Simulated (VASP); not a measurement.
# SiS5 (P6/mmm) in VASP: notebook

Runs on SiS5. Level: PBE. Tasks: relaxation of cell and atoms, single point.

Everything below comes from runs of VASP 6.6.1. Logs are shortened: lines on timing, memory, paths and dates and some standing lists are left out, and cuts for length are marked.

**1. The cell of the first run**

The structure is hexagonal, space group P6/mmm (No. 191). The conventional cell has a = 5.912 Å, b = 5.912 Å, c = 4.703 Å, α = 90.00°, β = 90.00°, γ = 120.00°. Si (site symmetry 6/mmm) has 18 S at 3.41 to 3.78 Å as nearest neighbours. S (site symmetry -6m2) has 6 S at 2.91 Å as nearest neighbours. S (site symmetry mmm) is surrounded by 8 S at 2.91 to 2.96 Å.

The cell was built by a generator and needn't be a form met in nature.

**2. Relaxation of cell and atoms, PBE (species swapped into the LaNi5 type (P6/mmm, No. 191))**

The input, INCAR:

```
  PREC = Accurate
  ENCUT = 600
  EDIFF = 1E-6
  ISMEAR = 0
  SIGMA = 0.1
  LREAL = False
  LASPH = True
  NELM = 60
  ALGO = Normal
  ISIF = 3
  LWAVE = False
  LCHARG = False
  GGA = PE
  IBRION = 2
  NSW = 90
  EDIFFG = -0.04
```

The input, KPOINTS:

```
regular mesh
0
Gamma
  3 3 4
```

The input, POSCAR:

```
SiS5
1.0
    5.9116631400      0.0000000000      0.0000000000
   -2.9558315700      5.1196504600      0.0000000000
    0.0000000000      0.0000000000      4.7025584800
Si S
1 5
Direct
    0.0000000000      0.0000000000      0.0000000000
    0.3333333300      0.6666666700      0.0000000000
    0.6666666700      0.3333333300      0.0000000000
    0.5000000000      0.0000000000      0.5000000000
    0.5000000000      0.5000000000      0.5000000000
    0.0000000000      0.5000000000      0.5000000000
```

Potentials or basis: VASP PAW PBE potentials, release 64 (Si, S).

Started as:

```sh
> cat potpaw_PBE.64/Si/POTCAR potpaw_PBE.64/S/POTCAR > POTCAR
> mpirun -np 1 vasp_std > vasp.out
```

OUTCAR:

```text
PREC = Accurate
   ENCUT = 600
   EDIFF = 1E-6
   ISMEAR = 0
   LREAL = False
   LASPH = True
   NELM = 60
   ISIF = 3
   GGA = PE
   IBRION = 2
   NSW = 90
   EDIFFG = -0.04

 ion  position               nearest neighbor table
   1  0.000  0.000  0.000-
   2  0.333  0.667  0.000-
   3  0.667  0.333  0.000-
   4  0.500  0.000  0.500-
   5  0.500  0.500  0.500-
   6  0.000  0.500  0.500-

  LATTYP: Found a hexagonal cell.
 ALAT       =     5.9116631400
 C/A-ratio  =     0.7954713198

  Lattice vectors:

 A1 = (   5.9116631400,   0.0000000000,   0.0000000000)
 A2 = (  -2.9558315700,   5.1196504600,   0.0000000000)
 A3 = (   0.0000000000,   0.0000000000,   4.7025584800)

Analysis of symmetry for initial positions (statically):
=====================================================================
 Subroutine PRICEL returns:
 Original cell was already a primitive cell.

 Routine SETGRP: Setting up the symmetry group for a
 hexagonal supercell.

 Subroutine GETGRP returns: Found 24 space group operations
 (whereof 24 operations were pure point group operations)
 out of a pool of 24 trial point group operations.

The static configuration has the point symmetry D_6h.

Analysis of symmetry for dynamics (positions and initial velocities):
=====================================================================
 Subroutine PRICEL returns:
 Original cell was already a primitive cell.

 Routine SETGRP: Setting up the symmetry group for a
 hexagonal supercell.

 Subroutine GETGRP returns: Found 24 space group operations
 (whereof 24 operations were pure point group operations)
 out of a pool of 24 trial point group operations.

The dynamic configuration has the point symmetry D_6h.

 Subroutine INISYM returns: Found 24 space group operations
 (whereof 24 operations are pure point group operations),
 and found     1 'primitive' translations

----------------------------------------------------------------------------------------

                                     Primitive cell

  volume of cell :     142.3260

  direct lattice vectors                    reciprocal lattice vectors
     5.911663140  0.000000000  0.000000000     0.169157135  0.097662917  0.000000000
    -2.955831570  5.119650460  0.000000000     0.000000000  0.195325835  0.000000000
     0.000000000  0.000000000  4.702558480     0.000000000  0.000000000  0.212650200

  length of vectors
     5.911663140  5.911663142  4.702558480     0.195325835  0.195325835  0.212650200

  position of ions in fractional coordinates (direct lattice)
     0.000000000  0.000000000  0.000000000
     0.333333330  0.666666670  0.000000000
     0.666666670  0.333333330  0.000000000
     0.500000000  0.000000000  0.500000000
     0.500000000  0.500000000  0.500000000
     0.000000000  0.500000000  0.500000000

  ion indices of the primitive-cell ions
   primitive index   ion index
                 1           1
                 2           2
                 3           3
                 4           4
                 5           5
                 6           6

----------------------------------------------------------------------------------------

 KPOINTS: regular mesh

Automatic generation of k-mesh.
 Grid dimensions read from file:
 generate k-points for:    3    3    4

 Generating k-lattice:

  Cartesian coordinates                     Fractional coordinates (reciprocal lattice)
     0.056385712  0.032554306  0.000000000     0.333333333 -0.000000000  0.000000000
     0.000000000  0.065108612  0.000000000     0.000000000  0.333333333  0.000000000
     0.000000000  0.000000000  0.053162550     0.000000000  0.000000000  0.250000000

  Length of vectors
     0.065108612  0.065108612  0.053162550

  Shift w.r.t. Gamma in fractional coordinates (k-lattice)
     0.000000000  0.000000000  0.000000000

 Subroutine IBZKPT returns following result:
 ===========================================

 Found      9 irreducible k-points:

 Following reciprocal coordinates:
            Coordinates               Weight
  0.000000  0.000000  0.000000      1.000000
  0.333333  0.000000  0.000000      6.000000
  0.333333  0.333333  0.000000      2.000000
  0.000000  0.000000  0.250000      2.000000
  0.333333  0.000000  0.250000     12.000000
  0.333333  0.333333  0.250000      4.000000
  0.000000  0.000000  0.500000      1.000000
  0.333333  0.000000  0.500000      6.000000
  0.333333  0.333333  0.500000      2.000000
   k-points           NKPTS =      9   k-points in BZ     NKDIM =      9   number of bands    NBANDS=     21
   number of dos      NEDOS =    301   number of ions     NIONS =      6
   total plane-waves  NPLWV =  92160
   dimension x,y,z NGX =    48 NGY =   48 NGZ =   40
   dimension x,y,z NGXF=    96 NGYF=   96 NGZF=   80
   ions per type =               1   5
   NGX,Y,Z   is equivalent  to a cutoff of  13.50, 13.50, 14.14 a.u.
   NGXF,Y,Z  is equivalent  to a cutoff of  27.00, 27.00, 28.28 a.u.
 SYSTEM =  unknown system
   PREC   = accura    normal or accurate (medium, high low for compatibility)
   ISTART =      0    job   : 0-new  1-cont  2-samecut
   ICHARG =      2    charge: 1-file 2-atom 10-const
   ISPIN  =      1    spin polarized calculation?
   LNONCOLLINEAR =      F non collinear calculations
   LSORBIT =      F    spin-orbit coupling
   LASPH  =      T    aspherical Exc in radial PAW
   ENCUT  =  600.0 eV  44.10 Ry    6.64 a.u.  11.81 11.81  9.39*2*pi/ulx,y,z
   NELM   =     60;   NELMIN=  2; NELMDL= -5     # of ELM steps
   EDIFF  = 0.1E-05   stopping-criterion for ELM
   LREAL  =      F    real-space projection
   EDIFFG = -.4E-01   stopping-criterion for IOM
   NSW    =     90    number of steps for IOM
   IBRION =      2    ionic relax: 0-MD 1-quasi-New 2-CG
   NFREE  =      1    steps in history (QN), initial steepest desc. (CG)
   ISIF   =      3    stress and relaxation
   ISYM   =      2    0-nonsym 1-usesym 2-fastsym
   POTIM  = 0.5000    time-step for ionic-motion
   TEBEG  =    0.0;   TEEND  =   0.0 temperature during run
   PSTRESS=    0.0 pullay stress
   NELECT =      34.0000    total number of electrons
   NUPDOWN=      -1.0000    fix difference up-down
   EMIN   =  10.00;   EMAX   =-10.00  energy-range for DOS
   EFERMI =   0.00;   METHOD = LEGACY
   ISMEAR =     0;   SIGMA  =   0.10  broadening in eV -4-tet -1-fermi 0-gaus
   EFERMI_NEDOS =   21; number of points for ismear=-14 and -15
   IALGO  =     38    algorithm
   IMIX   =      4    mixing-type and parameters
     AMIX     =   0.40;   BMIX     =  1.00
     AMIX_MAG =   1.60;   BMIX_MAG =  1.00
  volume/ion in A,a.u.               =      23.72       160.08
  Fermi-wavevector in a.u.,A,eV,Ry     =   1.015796  1.919576 14.039050  1.031841
  Thomas-Fermi vector in A             =   2.149102
   LORBIT       =      0    0 simple, 1 ext, 2 COOP (PROOUT), +10 PAW based schemes
   GGA     = PE    functional components
   LHFCALC =     F    Hartree Fock is set to
   AEXX    =    0.0000 exact exchange contribution
   IVDW    =     0    specifies the selected vdW correction
   LEPSILON=     F    determine dielectric tensor
   LRPA    =     F    only Hartree local field effects (RPA)
 conjugate gradient relaxation of ions
 non-spin polarized calculation
 Gauss-broadening in eV      SIGMA  =   0.10
  energy-cutoff  :      600.00
  volume of cell :      142.33
 maximum number of plane-waves:      4765
 NGX is ok and might be reduce to    48
   NGX = 23   NGY = 23   NGZ = 19

--------------------------------------- Ionic step        1  -------------------------------------------

 number of electron      33.9999996 magnetization

 Free energy of the ion-electron system (eV)
  ---------------------------------------------------
  ext. energy  EPLUGINS =         0.00000000
  ---------------------------------------------------
  free energy    TOTEN  =       -17.68544360 eV

  energy without entropy =      -17.64996893  energy(sigma->0) =      -17.66770627

 E-fermi :   3.5510     XC(G=0):  -9.1786

 val. band max:        3.5397640126   @ k =   0.3333   0.0000   0.0000
 cond. band min:       3.5618572427   @ k =   0.3333   0.3333   0.2500
 fundamental gap:      0.0220932300
 Fermi energy:         3.5509535867

 k-point     1 :       0.0000    0.0000    0.0000
  band No.  band energies     occupation
      1     -10.8948      2.00000
      2      -8.3371      2.00000
      3      -7.9636      2.00000
      4      -7.9636      2.00000
      5      -7.4623      2.00000
      6      -3.4036      2.00000
[... 13 lines left out ...]
     20       4.2139      0.00000
     21       4.2198      0.00000

 k-point     2 :       0.3333    0.0000    0.0000
  band No.  band energies     occupation
      1     -10.5610      2.00000
      2      -9.3503      2.00000
      3      -7.9992      2.00000
      4      -7.4168      2.00000
      5      -7.3702      2.00000
      6      -3.7638      2.00000
[... 13 lines left out ...]
     20       4.1369      0.00000
     21       4.3385      0.00000
[... 419 lines left out ...]
 VOLUME and BASIS-vectors are now :
 -----------------------------------------------------------------------------
  energy-cutoff  :      600.00
  volume of cell :      107.43
      direct lattice vectors                 reciprocal lattice vectors
     5.560091274  0.000000000  0.000000000     0.179853163  0.103838272 -0.000000000
    -2.780045637  4.815180292 -0.000000000     0.000000000  0.207676544 -0.000000000
     0.000000000  0.000000000  4.012469812     0.000000000  0.000000000  0.249223059

 POSITION                                       TOTAL-FORCE (eV/Angst)
 -----------------------------------------------------------------------------------
      2.78005      4.81518     -0.00000         0.000000     -0.000000     -0.000000
     -0.00000      3.21012      4.01247         0.000000     -0.000000     -0.000000
      2.78005      1.60506     -0.00000        -0.000000      0.000000      0.000000
      0.00000      4.81518      2.00623         0.000000     -0.000000     -0.000000
      1.39002      2.40759      2.00623         0.000000      0.000000     -0.000000
      4.17007      2.40759      2.00623         0.000000     -0.000000     -0.000000
 -----------------------------------------------------------------------------------
    total drift:                               -0.000000     -0.000000     -0.000000

  FREE ENERGIE OF THE ION-ELECTRON SYSTEM (eV)
  ---------------------------------------------------
  free  energy   TOTEN  =       -19.3733259739 eV

  energy  without entropy=      -19.3581543598  energy(sigma->0) =      -19.36574017

--------------------------------------- Ionic step        8  -------------------------------------------

 number of electron      33.9999995 magnetization

 Free energy of the ion-electron system (eV)
  ---------------------------------------------------
  ext. energy  EPLUGINS =         0.00000000
  ---------------------------------------------------
  free energy    TOTEN  =       -19.37338232 eV

  energy without entropy =      -19.35822730  energy(sigma->0) =      -19.36580481

 E-fermi :   6.8129     XC(G=0): -10.4225

 val. band max:        6.7675038175   @ k =   0.3333   0.0000   0.5000
 cond. band min:       7.0700841201   @ k =   0.3333   0.0000   0.2500
 fundamental gap:      0.3025803026
 Fermi energy:         6.8128944613

 k-point     1 :       0.0000    0.0000    0.0000
  band No.  band energies     occupation
      1     -10.2270      2.00000
      2      -6.6602      2.00000
      3      -5.7817      2.00000
      4      -5.7817      2.00000
      5      -3.6567      2.00000
      6      -0.4379      2.00000
[... 13 lines left out ...]
     20       7.4087      0.00000
     21       8.2194      0.00000

 k-point     2 :       0.3333    0.0000    0.0000
  band No.  band energies     occupation
      1      -9.7962      2.00000
      2      -8.1628      2.00000
      3      -5.8686      2.00000
      4      -4.4823      2.00000
      5      -3.6331      2.00000
      6      -1.1430      2.00000
[... 13 lines left out ...]
     20       7.9317      0.00000
     21       8.0538      0.00000
[... 171 lines left out ...]
  FORCE on cell =-STRESS in cart. coord.  units (eV):
  Direction    XX          YY          ZZ          XY          YZ          ZX
  --------------------------------------------------------------------------------------
  -------------------------------------------------------------------------------------
  Total        0.0586835      0.0586835     -0.2131578      0.0000000      0.0000000      0.0000000
  in kB        0.8767237      0.8767237     -3.1845477      0.0000000      0.0000000      0.0000000
  external PRESSURE =      -0.4770334 kB  Pullay stress =       0.0000000 kB

 VOLUME and BASIS-vectors are now :
 -----------------------------------------------------------------------------
  energy-cutoff  :      600.00
  volume of cell :      107.24
      direct lattice vectors                 reciprocal lattice vectors
     5.556359486  0.000000000  0.000000000     0.179973956  0.103908012 -0.000000000
    -2.778179743  4.811948470 -0.000000000     0.000000000  0.207816024 -0.000000000
     0.000000000  0.000000000  4.011000775     0.000000000  0.000000000  0.249314337

 POSITION                                       TOTAL-FORCE (eV/Angst)
 -----------------------------------------------------------------------------------
      0.00000      0.00000      0.00000         0.000000      0.000000      0.000000
     -0.00000      3.20797     -0.00000         0.000000     -0.000000      0.000000
      2.77818      1.60398     -0.00000        -0.000000      0.000000      0.000000
      2.77818      0.00000      2.00550         0.000000     -0.000000      0.000000
      1.38909      2.40597      2.00550         0.000000     -0.000000      0.000000
     -1.38909      2.40597      2.00550         0.000000      0.000000      0.000000
 -----------------------------------------------------------------------------------
    total drift:                               -0.000000      0.000000     -0.000000

  FREE ENERGIE OF THE ION-ELECTRON SYSTEM (eV)
  ---------------------------------------------------
  free  energy   TOTEN  =       -19.3733823219 eV

  energy  without entropy=      -19.3582273011  energy(sigma->0) =      -19.36580481

 reached required accuracy - stopping structural energy minimisation
```

It took 3 min on 1 thread of Intel Xeon Platinum 8559C (Emerald Rapids), shared host; peak memory 0.3 GiB.

Results:

```
Free energy                            : -19.3734 eV
Relaxed volume                         : 17.87 Å³/atom
Relaxed cell                           : a = 5.556 Å, b = 5.556 Å, c = 4.011 Å, α = 90.00°, β = 90.00°, γ = 120.00°
Space group after relaxing (to 0.05 Å) : P6/mmm (No. 191)
Energy gained by relaxing              : 281.3 meV/atom
Ionic steps                            : 8
Pressure after relaxing                : 0.0 GPa
Band gap on the k mesh                 : none (metal or under the smearing width)
```

Stress tensor (GPa, compression positive):
```
 0.09  0.00  0.00
 0.00  0.09  0.00
 0.00  0.00 -0.32
```

Step by step:
| step | energy change (eV) | largest force (eV/Å) | pressure (GPa) | volume (Å³) |
| --- | --- | --- | --- | --- |
| 1 | 0.0000 | 0.0000 | -10.31 | 142.33 |
| 2 | -1.4945 | 0.0000 | -3.60 | 113.12 |
| 3 | -1.6036 | 0.0000 | 0.03 | 106.06 |
| 4 | -1.6053 | 0.0000 | 0.59 | 105.16 |
| 5 | -1.6710 | 0.0000 | 1.00 | 105.00 |
| 6 | -1.6784 | 0.0000 | 1.31 | 104.91 |
| 7 | -1.6879 | 0.0000 | -0.15 | 107.43 |
| 8 | -1.6879 | 0.0000 | -0.05 | 107.24 |

Final structure:
```
Si S
1.0
     5.55636    0.00000    0.00000
    -2.77818    4.81195    0.00000
     0.00000    0.00000    4.01100
Si S
1 5
Cartesian
  0.0000 0.0000 0.0000
  0.0000 3.2080 0.0000
  2.7782 1.6040 0.0000
  2.7782 0.0000 2.0055
  1.3891 2.4060 2.0055
  -1.3891 2.4060 2.0055
```

Levels at points of the mesh, in eV from the Fermi level:
```csv
k point,band 14,band 15,band 16,band 17,band 18,band 19,band 20,band 21
"(0.00, 0.00, 0.00)",-2.58,-2.58,-0.76,-0.76,0.38,0.38,0.60,1.41
"(0.00, 0.00, 0.50)",-1.60,-0.50,-0.29,0.73,1.10,1.10,1.68,2.63
```

Caveat: the k mesh is coarse (spacing up to 0.41 Å⁻¹), so the values aren't converged; the volume moved by over 15 % at a fixed basis, so the end points are rough.

**3. Single point, PBE (species swapped into the LaNi5 type (P6/mmm, No. 191))**

The input, INCAR:

```
  PREC = Accurate
  ENCUT = 520
  EDIFF = 1E-6
  ISMEAR = 0
  SIGMA = 0.1
  LREAL = False
  LASPH = True
  NELM = 100
  ALGO = Fast
  ISIF = 2
  LWAVE = False
  LCHARG = False
  GGA = PE
  NBANDS = 26
```

The input, KPOINTS:

```
Automatic mesh
0
Gamma
  9 9 12
```

The input, POSCAR:

```
SiS5
1.0
    6.5609586703      0.0000000000      0.0000000000
   -3.2804793351      5.6819568816      0.0000000000
    0.0000000000      0.0000000000      3.1754799330
Si S
1 5
Direct
    0.0000000000      0.0000000000      0.0000000000
    0.3333333333      0.6666666667      0.0000000000
    0.6666666667      0.3333333333      0.0000000000
    0.5000000000      0.0000000000      0.5000000000
    0.5000000000      0.5000000000      0.5000000000
    0.0000000000      0.5000000000      0.5000000000
```

Potentials or basis: VASP PAW PBE potentials, release 64 (Si, S).

Started as:

```sh
> cat potpaw_PBE.64/Si/POTCAR potpaw_PBE.64/S/POTCAR > POTCAR
> mpirun -np 1 vasp_std > vasp.out
```

It took 4.5 min on 1 thread of Intel Xeon Platinum 8259CL at 2.50GHz (Skylake/Cascade Lake), shared host; peak memory 0.36 GiB.

It converged, with:

```
Free energy            : -20.1996 eV
Pressure               : -0.1 GPa
Band gap on the k mesh : none (metal or under the smearing width)
```

Levels at points of the mesh, in eV from the Fermi level:
| k point | band 15 | band 16 | band 17 | band 18 | band 19 | band 20 |
| --- | --- | --- | --- | --- | --- | --- |
| (0.00, 0.00, 0.00) | -1.14 | -0.97 | -0.97 | -0.74 | 1.47 | 1.47 |
| (0.00, 0.00, 0.50) | -1.50 | -1.21 | -1.07 | -1.07 | -0.42 | 0.93 |
